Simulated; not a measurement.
# Bi2Pt: the cost of one run

Program: an electronic-structure code. Level of theory: DFT PBE, scalar-relativistic, plane waves, PAW. These are calculated values, not measurements.

## (1) Starting point

It takes space group Pa-3 (No. 205, cubic). The conventional cell has a = 6.701 Å, b = 6.701 Å, c = 6.701 Å, α = 90.00°, β = 90.00°, γ = 90.00°. Around Bi (site symmetry 3) lie 3 Pt at 2.77 Å and 1 Bi at 2.99 Å. Around Pt (site symmetry -3) lie 6 Bi at 2.77 Å.

Coordinates:

```cif
data_structure
_symmetry_space_group_name_H-M 'Pa-3'
_symmetry_Int_Tables_number 205
_cell_length_a 6.7014
_cell_length_b 6.7014
_cell_length_c 6.7014
_cell_angle_alpha 90.000
_cell_angle_beta 90.000
_cell_angle_gamma 90.000
_cell_volume 300.95
loop_
_atom_site_label
_atom_site_type_symbol
_atom_site_symmetry_multiplicity
_atom_site_Wyckoff_symbol
_atom_site_fract_x
_atom_site_fract_y
_atom_site_fract_z
_atom_site_occupancy
Bi1 Bi 8 c 0.37100 0.37100 0.37100 1
Pt1 Pt 4 a 0.00000 0.00000 0.00000 1
```

(A quick probe on a coarse mesh, which set the mesh and smearing, is not shown.)

## (3) Coarse relaxation

input.yaml

```yaml
crystal:
  lattice:
    - [6.7014, 0.0, 0.0]
    - [0.0, 6.7014, 0.0]
    - [0.0, 0.0, 6.7014]
  atoms:
    - { symbol: Bi, position: [0.371, 0.371, 0.371] }
    - { symbol: Bi, position: [0.129, 0.629, 0.871] }
    - { symbol: Bi, position: [0.871, 0.129, 0.629] }
    - { symbol: Bi, position: [0.629, 0.871, 0.129] }
    - { symbol: Bi, position: [0.629, 0.629, 0.629] }
    - { symbol: Bi, position: [0.871, 0.371, 0.129] }
    - { symbol: Bi, position: [0.129, 0.871, 0.371] }
    - { symbol: Bi, position: [0.371, 0.129, 0.871] }
    - { symbol: Pt, position: [0.0, 0.0, 0.0] }
    - { symbol: Pt, position: [0.5, 0.0, 0.5] }
    - { symbol: Pt, position: [0.5, 0.5, 0.0] }
    - { symbol: Pt, position: [0.0, 0.5, 0.5] }
basis:
  ecutwfc: 420
kpoints:
  mp_grid: { grid: [4, 4, 4] }
hamiltonian:
  xc: pbe
scf:
  occupations: { method: gaussian, width: 0.1 }
  lower_state_search: "off"
output:
  forces: true
  stress: true
  eigenvalues: true
relax:
  adjacent_minimum: "off"
  f_tol: 0.04
  max_steps: 70
  cell: { stress_tol: 0.4 }
```

Started as:

```sh
$ dft run input.yaml --threads 1 --pin off --max-ram 2560MiB --backend cpu --events-out ev --progress --plain --runs-dir out
```

**Question.** How long does this run take on 1 thread of Arm Neoverse V1, shared host, and how much memory does it need?

About 2.5 min, with a peak of 0.72 GiB.
